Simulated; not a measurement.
Theory: DFT PBE, scalar-relativistic, plane waves, PAW. All cells share a 420 eV cutoff and Γ-centred k meshes spaced at most about 0.3 Å⁻¹ (about 0.25 or finer for metals, 2π included). Spin is collinear.

Each guess is relaxed in cell and atoms at zero pressure, on a coarse mesh first where it starts far from rest and then on a converged one. The steps can't lower the symmetry of the start, but it can rise. Energies are static (0 K, no zero-point motion).

Two unrelaxed guesses for Ti₂VO₆:

A. (collinear spin from parallel moments)

Space group C2 (No. 5). a = 7.942 Å, b = 4.585 Å, c = 5.315 Å, α = 90.00°, β = 90.00°, γ = 90.00°
```
atom  site  symmetry       x       y       z
  Ti    4c         1  0.2265  0.7735  0.1667
   V    2b         2  0.5000  0.9530  0.5000
   O    4c         1  0.2040  0.0990  0.0483
   O    4c         1  0.3485  0.7565  0.3817
   O    4c         1  0.4475  0.1445  0.7150
```

B. (collinear spin from parallel moments)

Space group C2/m (No. 12). a = 14.069 Å, b = 2.946 Å, c = 4.672 Å, α = 90.00°, β = 91.96°, γ = 90.00°
```
atom  site  symmetry       x       y       z
  Ti    4i         m  0.3423  0.0000  0.9799
   V    2c       2/m  0.0000  0.0000  0.5000
   O    4i         m  0.4365  0.0000  0.6851
   O    4i         m  0.2748  0.5000  0.7974
   O    4i         m  0.0976  0.0000  0.8085
```

**Question.** Do they relax into the same structure? If not, which is lower?

**Answer.** No. A ends lower, by 27 meV/atom. A: C2 at 10.8 Å³/atom → C222 at 19.7 Å³/atom; B: C2/m at 10.8 Å³/atom → C2/m at 11.0 Å³/atom. Counting O atoms around Ti and V (those within 1.25 times the shortest such distance or 1.15 times the sum of covalent radii, 1.27 where that leaves under three), the end of A has Ti 4, V 4 and the end of B has Ti 6, V 6. End of A. Conventional cell: a = 5.738 Å, b = 9.831 Å, c = 6.279 Å. Around Ti lie 4 O at 1.82–1.83 Å; around V lie 4 O at 1.76 Å; O on a site of symmetry 2 is surrounded by 2 Ti at 1.82 Å; 1 more site not described. End of B. Conventional cell: a = 14.257 Å, b = 2.932 Å, c = 4.740 Å, β = 91.7°. Ti is surrounded by 6 O at 1.94–2.00 Å and 4 Ti at 2.93–3.02 Å; around V lie 6 O at 1.94–1.96 Å; around O on its first site lie 2 V at 1.94 Å and 1 Ti at 2.00 Å; 2 more sites not described.

Cells without such a test can be saddle points. Shaken at random and relaxed again, the end of A came back. The k mesh leaves some 4 meV/atom of noise in the energy of each metallic cell. In such compounds of Ti and V a zero gap at this level may well be an artefact, since no Hubbard U is applied. Another magnetic order may lie lower.
